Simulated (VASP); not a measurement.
# Settings for BaTiO₃: spontaneous polarisation by Berry phases

BaTiO₃, P4mm (no. 99), 5 atoms in the cell. PBE, Berry-phase polarisation along a path; PAW potentials Ba_sv, Ti_sv, O (PBE set). VASP 6.6.1.

Wanted: polarisation against the centrosymmetric parent within 0.01 C/m²; energy over the polar cell at the parent within 0.002 eV/atom.

Geometry: relaxed with this functional.

Polarisation against the centrosymmetric parent: it's counted from the nearest centrosymmetric cell (step 0 of the path), in the lattice of the polar one.

The series start from Points on the path: 5; k mesh: 6x6x6; Plane-wave cutoff (eV): 520; SCF threshold (eV): 1e-6; Precision mode: Accurate. Each series keeps the choices made before it, and each single choice may use up half of a tolerance. Times cover all steps of a run.

## Points on the path

| Points on the path | Polarisation against the centrosymmetric parent (C/m²) | Energy over the polar cell at the parent (eV/atom) | Time (s) |
|---|---|---|---|
| 3 | 0.468 | 0.0285 | 143 |
| 5 | 0.468 | 0.0285 | 281 |
| 9 (reference) | 0.468 | 0.0285 | 447 |

## k mesh

| k mesh | Polarisation against the centrosymmetric parent (C/m²) | Energy over the polar cell at the parent (eV/atom) | Time (s) |
|---|---|---|---|
| 2x2x2 | 0.456 | 0.1049 | 23 |
| 4x4x4 | 0.463 | 0.0313 | 54 |
| 6x6x6 | 0.468 | 0.0285 | 143 |
| 8x8x8 (reference) | 0.470 | 0.0284 | 267 |

## Plane-wave cutoff (eV)

| Plane-wave cutoff (eV) | Polarisation against the centrosymmetric parent (C/m²) | Energy over the polar cell at the parent (eV/atom) | Time (s) |
|---|---|---|---|
| 320 | 0.468 | 0.0308 | 77 |
| 400 | 0.468 | 0.0289 | 121 |
| 460 | 0.468 | 0.0285 | 143 |
| 520 | 0.468 | 0.0285 | 143 |
| 640 (reference) | 0.468 | 0.0286 | 182 |

## SCF threshold (eV)

| SCF threshold (eV) | Polarisation against the centrosymmetric parent (C/m²) | Energy over the polar cell at the parent (eV/atom) | Time (s) |
|---|---|---|---|
| 1e-5 | 0.468 | 0.0289 | 104 |
| 1e-6 | 0.468 | 0.0289 | 121 |
| 1e-7 (reference) | 0.468 | 0.0289 | 120 |

## Precision mode

| Precision mode | Polarisation against the centrosymmetric parent (C/m²) | Energy over the polar cell at the parent (eV/atom) | Time (s) |
|---|---|---|---|
| Accurate | 0.468 | 0.0289 | 104 |
| Normal | 0.468 | 0.0288 | 58 |
| Single | 0.468 | 0.0290 | 87 |

## Question

The rows run from the loosest to the tightest (no order: precision mode). For each series: choose the loosest value from which every tighter one stays within half of the tolerance; where there is no order, keep the first row unless others stay within half of the tolerance and take at least 30 % less time, and then take the fastest.

## Answer

- Points on the path: 3
- k mesh: 6x6x6
- Plane-wave cutoff (eV): 400
- SCF threshold (eV): 1e-5
- Precision mode: Normal

## All choices together

| Input | Polarisation against the centrosymmetric parent (C/m²) | Energy over the polar cell at the parent (eV/atom) | Time (s) |
|---|---|---|---|
| program defaults, k mesh 4x4x4 (naive) | no result | no result | 34 |
| chosen settings | 0.468 | 0.0288 | 58 |
| reference settings throughout | 0.470 | 0.0285 | 1024 |

The tolerance is met.

## The input

INCAR:
```
SYSTEM = BaTiO3
PREC     = Normal         ! precision mode
ENCUT    = 400            ! plane-wave cutoff, eV
EDIFF    = 1E-5           ! SCF threshold, eV
ISMEAR   = 0              ! smearing method
SIGMA    = 0.02           ! smearing width, eV
LREAL    = .FALSE.        ! projectors in reciprocal space
LASPH    = .TRUE.         ! aspherical terms in the spheres
ALGO     = Normal         ! electronic algorithm
NELM     = 120            ! most SCF steps
LWAVE    = .FALSE.        ! write WAVECAR
LCHARG   = .FALSE.        ! write CHGCAR
GGA      = PE             ! functional
LCALCPOL = .TRUE.       
DIPOL    = 0.127 0.213 0.319
KPAR     = 1             
```

KPOINTS:
```
Automatic mesh
0
Gamma
  6 6 6
  0 0 0
```

POSCAR.step1:
```
BaO3Ti
 1.0000000000000000
     3.9960069670860827    0.0000000000000000    0.0000000000000000
     0.0000000000000000    3.9960069670860827    0.0000000000000000
     0.0000000000000000   -0.0000000000000000    4.2207531176923005
 Ba  Ti  O
   1   1   3
Direct
  0.0000000000000000  0.0000000000000000  1.0086000000000015
  0.5000000000000000  0.5000000000000000  0.5086000000000014
  0.0000000000000000  0.5000000000000000  0.5086000000000014
  0.5000000000000000  0.0000000000000000  0.5086000000000014
  0.5000000000000000  0.5000000000000000  0.0086000000000015
```

POSCAR.step2:
```
BaO3Ti
 1.0000000000000000
     3.9960069670860827    0.0000000000000000    0.0000000000000000
     0.0000000000000000    3.9960069670860827    0.0000000000000000
     0.0000000000000000   -0.0000000000000000    4.2207531176923005
 Ba  Ti  O
   1   1   3
Direct
  0.0000000000000000  0.0000000000000000  0.9996176352658398
  0.5000000000000000  0.5000000000000000  0.4901677254645486
  0.0000000000000000  0.5000000000000000  0.5140502411614974
  0.5000000000000000  0.0000000000000000  0.5140502411614974
  0.5000000000000000  0.5000000000000000  0.0251141569466243
```

POSCAR.step3:
```
BaO3Ti
 1.0000000000000000
     3.9960069670860827    0.0000000000000000    0.0000000000000000
     0.0000000000000000    3.9960069670860827    0.0000000000000000
     0.0000000000000000   -0.0000000000000000    4.2207531176923005
 Ba  Ti  O
   1   1   3
Direct
  0.0000000000000000  0.0000000000000000  0.9906352705316782
  0.5000000000000000  0.5000000000000000  0.4717354509290958
  0.0000000000000000  0.5000000000000000  0.5195004823229933
  0.5000000000000000  0.0000000000000000  0.5195004823229933
  0.5000000000000000  0.5000000000000000  0.0416283138932470
```

Commands (each step's output is kept before the next begins):
```
cat potpaw_PBE.64/Ba_sv/POTCAR potpaw_PBE.64/Ti_sv/POTCAR potpaw_PBE.64/O/POTCAR > POTCAR
cp POSCAR.step1 POSCAR
mpirun -np 4 vasp_std > vasp.out
rm WAVECAR CHG
cp POSCAR.step2 POSCAR
mpirun -np 4 vasp_std > vasp.out
rm WAVECAR CHG
cp POSCAR.step3 POSCAR
mpirun -np 4 vasp_std > vasp.out
```

Limits: two points leave the branch of the polarisation undecided; differences of forces, stresses or dipoles magnify SCF noise, so a threshold of 1e-7 eV is safer than a looser one that happens to pass; the cell was relaxed beforehand at a higher cutoff and on a dense mesh; whether these settings would do for relaxing it wasn't tried.

The chosen input took VASP 6.6.1 58 s on 4 cores (Intel Xeon Platinum 8259CL @ 2.50GHz (Skylake/Cascade Lake)), a shared host.

## An input that fails: wide smearing, so the filled bands are not separate

VASP's message: The calculation of the macroscopic polarization by means of the Berry-phase expressions (LCALCPOL=.TRUE.) requires your system to be insulating. This does not seem to be the case. VASP will skip this part of your ….

Changes against the starting input:
```
(all steps)
- ISMEAR = 0
- SIGMA = 0.02
+ ISMEAR = -1
+ SIGMA = 1.0
```
